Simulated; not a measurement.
MgCdTe2, ordered on the zincblende lattice (P-4m2) with 4 atoms a cell, relaxed with r2SCAN. Space group P-4m2 (No. 115), tetragonal; a = 4.613 Å, c = 6.486 Å in the conventional setting, 34.50 Å³ an atom. Around Mg lie 4 Te at 2.80 Å; around Te lie 2 Mg at 2.80 Å and 2 Cd at 2.84 Å; around Cd lie 4 Te at 2.84 Å.

```
Mg Te Cd
1.0
     4.61294    0.00000    0.00000
     0.00000    4.61294    0.00000
     0.00000    0.00000    6.48576
Mg Te Cd
1 2 1
Direct
  0.00000 0.00000 0.00000
  0.00000 0.50000 0.24430
  0.50000 0.00000 0.75570
  0.50000 0.50000 0.50000
```

The questions ask for values computed with a PAW code on this geometry. The cell comes from a prototype generator: it can be a known phase or a hypothetical one. No magnetic order is allowed.

Given (6×6×4 mesh): With PBE the gap is 1.46 eV and direct, at Γ.

Question: Estimate the gap with PBE+SOC on 6×6×4.

Answer: The PBE+SOC gap is direct at Γ: 1.20 eV. The gap differs by -0.26 eV from PBE's.

Question: How does the gap change from PBE to r2SCAN (6×6×4)?

Answer: The r2SCAN gap is direct at Γ: 2.00 eV. The gap differs by +0.54 eV from PBE's.

Question: How does the gap change from PBE to HSE06 (4×4×4)?

Answer: HSE06 gives a direct gap of 2.31 eV at Γ. The gap differs by +0.85 eV from PBE's.

Question: How does the gap change from PBE to PBE0 (4×4×4)?

Answer: With PBE0 the gap is 2.94 eV and direct, at Γ. The gap differs by +1.48 eV from PBE's.

Question: Roughly how does the cost of the HSE06 run (4×4×4) compare with r2SCAN's (6×6×4)?

Answer: About 12 times as much (3 core-minutes against 16 core-seconds, on a shared machine).

Question: How do the levels compare, in gap and in cost?

Answer: r2SCAN covers 64 % of the step from PBE to HSE06, while HSE06 needs about 12 times r2SCAN's cost (on a coarser mesh). For gaps to 0.1 eV, spin-orbit coupling (up to 0.26 eV here) has to be included. All these functionals give a gap of the same kind, direct.

Only the levels marked +SOC include spin-orbit coupling.

The meshes of the hybrids are coarse, so their gaps aren't converged to the digits shown.
